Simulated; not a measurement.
## Polymorphs of NbPdSe4

Theory: DFT PBE, scalar-relativistic, plane waves, PAW. All cells share a 420 eV cutoff and Γ-centred k meshes spaced at most about 0.3 Å⁻¹ (about 0.25 or finer for metals, 2π included). No spin polarisation.

Energies over the elements count from the elements' standard structures at the same level, with no fitted energy shifts.

All energies are static (0 K, no zero-point motion). Only the structures computed here compete, so a lower one can exist. No dispersion correction is applied, so the spacing and binding between layers, chains or molecules are poorly described (P-3m1, P4/mmm at 23.3 Å³/atom), and this can change margins and order among such cells. In P-3m1, P4/mmm at 21.0 Å³/atom, P4/mmm at 23.3 Å³/atom, P6/mmm, F-43m an odd number of electrons in the primitive cell allows no gap without spin; a larger cell or a magnetic state could open one. A magnetic state wasn't ruled out in cells without spin, among them P-3m1, P4/mmm at 21.0 Å³/atom, P4/mmm at 23.3 Å³/atom, P6/mmm, F-43m. The reference form of Se is held partly by dispersion forces, which this level lacks.

Invented guesses were relaxed alike, and ends that match in structure were merged. ΔE counts from the first row. Coordination counts Se atoms around Nb and Pd (those within 1.25 times the shortest such distance or 1.15 times the sum of covalent radii; the shortest distance is added where it is long for a bond). The ends were matched against large subsets of the Crystallography Open Database and the Materials Project, so a missing match doesn't prove that a structure is unreported.

```
#           reached from  type and space group  atoms  Å³/atom             coordination  ΔE (meV/atom)  gap on mesh (eV)  in databases
1   ZrTaTe4 type (P-3m1)       P-3m1 (No. 164)      6     24.9               Nb 6, Pd 6              0              0.00      no match
2   CePrO4 type (P4/mmm)      P4/mmm (No. 123)      6     21.0               Nb 8, Pd 8            259              0.00      no match
3  MnFeSi4 type (P4/mmm)      P4/mmm (No. 123)      6     23.3               Nb 8, Pd 8            279              0.00      no match
4   TiB4Mo type (P6/mmm)      P6/mmm (No. 191)      6     19.2  Nb 12, Pd 12 from 3.2 Å            886              0.00      no match
5   TbCdNi4 type (F-43m)       F-43m (No. 216)      6     19.7  Nb 12, Pd 12 from 3.2 Å           1375              0.00      no match
```

The lowest: Space group P-3m1 (No. 164), trigonal, a = 3.607 Å, c = 13.235 Å. Around Nb lie 6 Se at 2.64 Å; Pd is surrounded by 6 Se at 2.50 Å; around Se on its first site lie 3 Pd at 2.50 Å; Se on its second site is surrounded by 3 Nb at 2.64 Å. Its energy over the elements is −0.53 eV/atom. It lies below the elements, which doesn't yet make it stable against other compounds or structures. An observed structure of this formula, if there is one, may be missing.

```
Nb Pd Se
1.0
     3.60735    0.00000    0.00000
    -1.80368    3.12406    0.00000
     0.00000    0.00000   13.23476
Nb Pd Se
1 1 4
Direct
  0.00000 0.00000 0.50000
  0.00000 0.00000 0.00000
  0.33333 0.66667 0.89518
  0.33333 0.66667 0.37786
  0.66667 0.33333 0.62214
  0.66667 0.33333 0.10482
```

The second: Space group P4/mmm (No. 123), tetragonal, a = 4.425 Å, c = 6.434 Å. Nb has 8 Se at 2.72 Å; around Pd lie 8 Se at 2.75 Å; Se is surrounded by 2 Nb at 2.72 Å, 2 Pd at 2.75 Å and 6 Se at 3.13–3.26 Å. Counting Se atoms around Nb and Pd, the first has Nb 6, Pd 6 and the second has Nb 8, Pd 8. Cells relaxed within their symmetry can be saddle points. Some candidate types were left out of the draw beforehand, so a known form may be missing.
